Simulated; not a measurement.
# 5 guesses for ScAl and where they end

Method: DFT PBE, scalar-relativistic, plane waves, PAW. All cells share a 420 eV cutoff and Γ-centred k meshes spaced at most about 0.3 Å⁻¹ (about 0.25 or finer for metals, 2π included). Collinear spin in cells that started with moments and kept them past the coarse steps, no spin elsewhere.

Each guess was relaxed in cell and atoms at zero pressure, within the symmetry of its start. Temperature and zero-point effects are left out. Coordination counts all near atoms (those within 1.25 times the shortest distance at each site).

```csv
guess,made from,start group,V start (Å³/atom),end group,V end (Å³/atom),coordination at the end,gap on mesh (eV),largest moment (μB),E over the lowest end (meV/atom)
1,AlP type,F-43m,19.6,F-43m (zinc blende),33.7,"Sc 4, Al 4",0,0.4,1298
2,TiSb type,P6_3/mmc,17.6,P6_3/mmc,20.7,"Sc 12, Al 12",0,-,0
3,CrN type,Fm-3m,14.3,Fm-3m (rock salt),22.7,"Sc 6, Al 6",0,-,358
4,random cell,P6/mmm,20.5,P6/mmm,22.4,"Sc 8, Al 8",0,-,644
5,SbPd type,P6_3/mmc,15.2,?,?,?,?,?,?
```

Guess 5 as it starts:

```yaml
crystal:
  lattice:
    - [3.71128, 0.00000, 0.00000]
    - [-1.85564, 3.21406, 0.00000]
    - [0.00000, 0.00000, 5.09002]
  atoms:
    - { symbol: Sc, position: [0.00000, 0.00000, 0.00000] }
    - { symbol: Sc, position: [0.00000, 0.00000, 0.50000] }
    - { symbol: Al, position: [0.33333, 0.66667, 0.25000] }
    - { symbol: Al, position: [0.66667, 0.33333, 0.75000] }
```

Question: Fill in the missing row: what does this guess relax into, and where does it rank?

Answer: It ends in Sc and Al ordered on dhcp sites, space group P6_3/mmc (No. 194), with a = 3.219 Å, c = 9.382 Å, 21.1 Å³/atom and no gap; its coordination is Sc 12, Al 12, without spin. It lies 38 meV/atom over the lowest end, above guess 2 and below guess 3. Counting all near atoms, this end and the lowest (guess 2) both have Sc 12, Al 12.

```yaml
crystal:
  lattice:
    - [3.21936, 0.00000, 0.00000]
    - [-1.60968, 2.78805, 0.00000]
    - [0.00000, 0.00000, 9.38178]
  atoms:
    - { symbol: Sc, position: [0.00000, 0.00000, 0.00000] }
    - { symbol: Sc, position: [0.00000, 0.00000, 0.50000] }
    - { symbol: Al, position: [0.33333, 0.66667, 0.25000] }
    - { symbol: Al, position: [0.66667, 0.33333, 0.75000] }
```

The zero of energy is the elements' standard structures at the same level; no fitted shifts are applied.

Question: Is the lowest end bound against the elements?

Answer: Yes: its formation energy is −0.23 eV/atom. A negative formation energy is needed for stability but isn't enough: competing phases decide.

Another magnetic order may lie lower. Cells relaxed within their symmetry can be saddle points. A lower structure may well exist outside this small set. Some candidate types were left out of the draw beforehand, so a known form may be missing.

The two twelve-coordinated ends are lowest and only 38 meV/atom apart, while the open zinc blende end lies far above them. This fits metallic bonding between two electron-poor metals: Sc and Al together bring too few valence electrons to fill the bonding states of a tetrahedral network, so delocalised sp electrons and Sc d states gain more from many neighbours at high density. Coordination alone doesn't set the order, however, since the eight-coordinated P6/mmm end lies above six-coordinated rock salt. Rock salt surrounds each atom only with unlike neighbours, and a less favourable share of Sc–Al contacts in the P6/mmm cell is a possible reason.

Set against the formation energy of the lowest end, the dhcp-site order is also bound relative to the elements, whereas rock salt, P6/mmm and zinc blende are not. ScAl is known in the CsCl type, which none of these ends reproduces, so the hexagonal winner shows a preference for dense packing and shouldn't be read as the compound's ground state.

Run times: 5 of the runs behind this (PBE cell relaxation; inputs of 2 to 4 atoms) took 26 s to 2.3 min of wall time each (median 89 s), on one thread of Intel Xeon Platinum 8259CL (Skylake/Cascade Lake). Launch command: `dft run input.yaml --threads 1 --pin off --max-ram 2560MiB --backend cpu --events-out ev --progress --plain --runs-dir out`. The hosts were shared with other jobs. The program was a development build.
